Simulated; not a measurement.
# RbLaS2 (NaFeO2 type): other levels of theory at one geometry

One table from this session's results is given with a row withheld; the runs are named, their logs left out.

Computed with an electronic-structure code (DFT at several levels, plane waves, PAW, unless a step's input says otherwise).

3 further runs of the same task are left out: 3 that didn't finish.

### The structure to begin with

It takes space group R-3m (No. 166, trigonal). Conventional cell: a = 4.328 Å, b = 4.328 Å, c = 23.049 Å, α = 90.00°, β = 90.00°, γ = 120.00°. Rb (site symmetry -3m) is surrounded by 6 S at 3.41 Å. La (site symmetry -3m) is surrounded by 6 S at 2.92 Å. S (site symmetry 3m) is surrounded by 3 La at 2.92 Å and 3 Rb at 3.41 Å.

As a file:

```cif
data_structure
_symmetry_space_group_name_H-M 'P 1'
_symmetry_Int_Tables_number 1
_cell_length_a 8.0790
_cell_length_b 8.0790
_cell_length_c 8.0790
_cell_angle_alpha 31.074
_cell_angle_beta 31.074
_cell_angle_gamma 31.074
_cell_volume 124.63
loop_
_atom_site_label
_atom_site_type_symbol
_atom_site_fract_x
_atom_site_fract_y
_atom_site_fract_z
_atom_site_occupancy
Rb1 Rb 0.50000 0.50000 0.50000 1
La1 La 0.00000 0.00000 0.00000 1
S1 S 0.26751 0.26751 0.26751 1
S2 S 0.73249 0.73249 0.73249 1
```

An earlier run at PBE left this cell at 31.158 Å³/atom and -0.01 GPa (10×10×10 mesh), gap on the mesh 2.68 eV.

Levels to run: PBE+SOC; r²SCAN; PBEsol; LDA. Hardware: 2 threads of Arm Neoverse V1, shared host.

Set-up of the first run:

Contents of input.yaml:

```yaml
crystal:
  lattice:
    - [2.1640144207, 1.2493943083, 7.6828650732]
    - [-2.1640144207, 1.2493943083, 7.6828650732]
    - [0.0, -2.4987886166, 7.6828650732]
  atoms:
    - { symbol: Rb, position: [0.5, 0.5, 0.5] }
    - { symbol: La, position: [0.0, 0.0, 0.0] }
    - { symbol: S, position: [0.2675134785, 0.2675134785, 0.2675134785] }
    - { symbol: S, position: [0.7324865215, 0.7324865215, 0.7324865215] }
basis:
  ecutwfc: 420
  ecutrho_ratio: 4
kpoints:
  mp_grid: { grid: [10, 10, 10] }
hamiltonian:
  xc: pbe
scf:
  occupations: { method: gaussian, width: 0.05 }
output:
  forces: true
  stress: true
  eigenvalues: true
  populations: true
  hubbard: { sites: [{ species: La, l: f }] }
  dos: { projected: true, de: 0.02 }
  write_density: true
  write_potential: true
  elf: true
  volumetric_format: npy
magnetization:
  noncollinear: true
  spin_orbit: true
```

On the command line:

```console
> dft run input.yaml --threads 2 --pin off --max-ram 2662MiB --backend cpu --events-out ev --progress --plain --runs-dir out
```

Among the steps run: PBE+SOC; r²SCAN; PBEsol; LDA.

One table of the session follows, with a row left open; its other results are not shown here.

| level | gap on the mesh (eV) | pressure (GPa) |
| --- | --- | --- |
| PBE | 2.68 | 0.0 |
| LDA | 2.49 | -3.4 |
| PBEsol | 2.57 | -2.0 |
| PBE+SOC | ? | ? |
| r²SCAN | 3.02 | -0.2 |

**Question.** Estimate the row for PBE+SOC.

The run gave: gap on the mesh (eV): 2.63; pressure (GPa): 0.0. In the column «gap on the mesh (eV)» it lies between PBEsol (2.57) and PBE (2.68).

The pressure runs from -3.4 GPa (LDA) to 0.0 GPa (PBE); a negative pressure means that level wants a smaller cell, a positive one a larger cell. The gap is widest with r²SCAN (3.02 eV) and narrowest with LDA (2.49 eV). Total energies of different levels have different zeros and can't be compared.

Wall-clock times with 4 atoms in the input: LDA single point, 11 s; PBEsol single point, 12 s; r2SCAN single point, 30 s; PBE single point, 55 s; PBE single point with spin-orbit coupling, 1.7 min. They ran on 2 threads of Arm Neoverse V1. This isn't a like-for-like benchmark. The machines were shared with other jobs. The program was a development build.
